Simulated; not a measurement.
## Ba3Zn2Bi4: reading a single point

```
CELL_PARAMETERS angstrom
-0.02508 -0.09036 6.82339
6.94668 -3.56571 3.43275
6.99822 3.61777 -3.48344
ATOMIC_POSITIONS crystal
Ba 0.29086 0.06870 0.65239
Ba 0.72830 0.92549 0.36454
Ba 0.79999 0.33723 0.93104
Bi 0.28648 0.82990 0.41084
Bi 0.71644 0.17701 0.58837
Bi 0.19697 0.40187 0.81458
Bi 0.78365 0.60427 0.16688
Zn 0.24190 0.50295 0.50731
Zn 0.75384 0.50702 0.49268
```

The numbers come from plane-wave PAW DFT: PBE, no spin polarisation, 420 eV, 4×3×3 Γ-centred k points, methfessel-paxton occupations (width 0.0398 eV). Nothing was relaxed.

Stress: The pressure is 3.6 GPa (compression positive), so with the atoms held at these fractions the cell would first expand; the forces are large, so a full relaxation may end otherwise. The principal stresses 2.7, 3.2, 4.7 GPa differ, so its shape would change too.
Electronic structure: It is a metal, with about 6.9 states/eV a cell as the mean within 0.25 eV of the Fermi level, mostly Bi p (87 %).
Formation energy: -0.41 eV an atom against the elements' usual phases (free molecules for gases, crystals otherwise, with no correction for O₂ or N₂), so it is bound against them; other compounds may still compete. Relaxing would lower it.
Contacts: Bi–Zn at 2.63 Å: least valence density 0.37 e/Å³ and ELF 0.38 there. Ba–Zn at 3.18 Å: least valence density 0.12 e/Å³ and ELF 0.10 there. Ba–Bi at 3.31 Å: least valence density 0.18 e/Å³ and ELF 0.19 there. Both are smooth PAW fields, read partly inside the augmentation spheres.
Forces: The largest is on Bi6: 1.40 eV/Å, components (1.00, 0.88, 0.44). It makes 162° with the line to a nearest neighbour, Zn9 at 2.63 Å, pointing away from it.

Origin: a cell with a point defect, so it need not be a known compound. Caveats: the k mesh is coarse if the cell is a metal.

The run behind this (9 atoms in its input) needed 70 s of wall time on 2 threads (processor not recorded). The program was a development build.
